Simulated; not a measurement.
Method: DFT PBE, scalar-relativistic, plane waves, PAW. Settings: cutoff 420 eV, Γ-centred meshes spaced at most about 0.3 Å⁻¹, and about 0.25 Å⁻¹ or finer for metals (2π included), Gaussian smearing. No spin polarisation.

These are static total energies at zero pressure.

Two forms of YZr3 were relaxed alike.

A.

Space group P4/mmm (No. 123). a = 3.212 Å, b = 3.212 Å, c = 9.799 Å, α = 90.00°, β = 90.00°, γ = 90.00°
| atom | site | symmetry | x | y | z |
| --- | --- | --- | --- | --- | --- |
| Y | 1a | 4/mmm | 0.0000 | 0.0000 | 0.0000 |
| Zr | 2h | 4mm | 0.5000 | 0.5000 | 0.7265 |
| Zr | 1b | 4/mmm | 0.0000 | 0.0000 | 0.5000 |

B.

Space group Pm-3n (No. 223). a = 5.817 Å, b = 5.817 Å, c = 5.817 Å, α = 90.00°, β = 90.00°, γ = 90.00°
| atom | site | symmetry | x | y | z |
| --- | --- | --- | --- | --- | --- |
| Y | 2a | m-3. | 0.0000 | 0.0000 | 0.0000 |
| Zr | 6c | -4m.2 | 0.0000 | 0.5000 | 0.2500 |

**Question.** Which form is favoured at zero pressure, and by what margin per atom?

**Answer.** A is lower, by 191 meV/atom. A has Y and Zr ordered on fcc sites, space group P4/mmm (No. 123), 25.3 Å³/atom and no gap on its mesh; B has the A15 type, space group Pm-3n (No. 223), 24.6 Å³/atom and no gap. Counting all near atoms (those within 1.25 times the shortest distance at each site; a plus sign parts nearer from farther groups), A has Y 12, Zr 12 and B has Y 12, Zr 2+12. Even the lower one lies +0.09 eV/atom against the reference forms of the elements (uncorrected), so neither is stable at this level. Both come from invented guesses. Shaken at random and relaxed again, A came back. The lowest form computed isn't among them: it has the Ni3Sn (D0_19) type, space group P6_3/mmc (No. 194), 25.2 Å³/atom and lies 38 meV/atom below the best shown.

Cells without such a test can be saddle points. Some structure types and database cells were kept out of the candidates from the start, so a known form may be missing.
